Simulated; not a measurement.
Theory: DFT PBE, scalar-relativistic, plane waves, PAW. All cells share a 420 eV cutoff and Γ-centred k meshes spaced at most about 0.3 Å⁻¹ (about 0.25 or finer for metals, 2π included). No spin polarisation.

Temperature and zero-point effects are left out.

Two forms of Na2Bi were relaxed alike.

A.

```yaml
crystal:
  lattice:
    - [-2.09068, 2.09068, 5.04533]
    - [2.09068, -2.09068, 5.04533]
    - [2.09068, 2.09068, -5.04533]
  atoms:
    - { symbol: Na, position: [0.66018, 0.66018, 0.00000] }
    - { symbol: Na, position: [0.33982, 0.33982, 0.00000] }
    - { symbol: Bi, position: [0.00000, 0.00000, 0.00000] }
```

B.

```yaml
crystal:
  lattice:
    - [5.30282, 0.00000, 0.00000]
    - [-2.65141, 4.59238, 0.00000]
    - [0.00000, 0.00000, 3.48730]
  atoms:
    - { symbol: Na, position: [0.33333, 0.66667, 0.50000] }
    - { symbol: Na, position: [0.66667, 0.33333, 0.50000] }
    - { symbol: Bi, position: [0.00000, 0.00000, 0.00000] }
```

Question: Which is lower in energy, and by how much?

Answer: A is lower, by 8 meV/atom. A has space group I4/mmm (No. 139), 29.4 Å³/atom and no gap on its mesh; B has space group P6/mmm (No. 191), 28.3 Å³/atom and no gap. Counting all near atoms (those within 1.25 times the shortest distance at each site; a plus sign parts nearer from farther groups), A has Na 10, Bi 10+4 and B has Na 3+8, Bi 14. The lower one is the more open, so pressure narrows the difference. Both come from invented guesses. The lowest form computed isn't among them: it has space group Immm (No. 71), 29.0 Å³/atom and lies 29 meV/atom below the best shown.

The k mesh leaves some 4 meV/atom of noise in the energy of each metallic cell. These runs have no spin–orbit coupling, which can matter for Bi. Cells relaxed within their symmetry can be saddle points. Some types were kept out of the candidates beforehand, so the set may lack a known form.
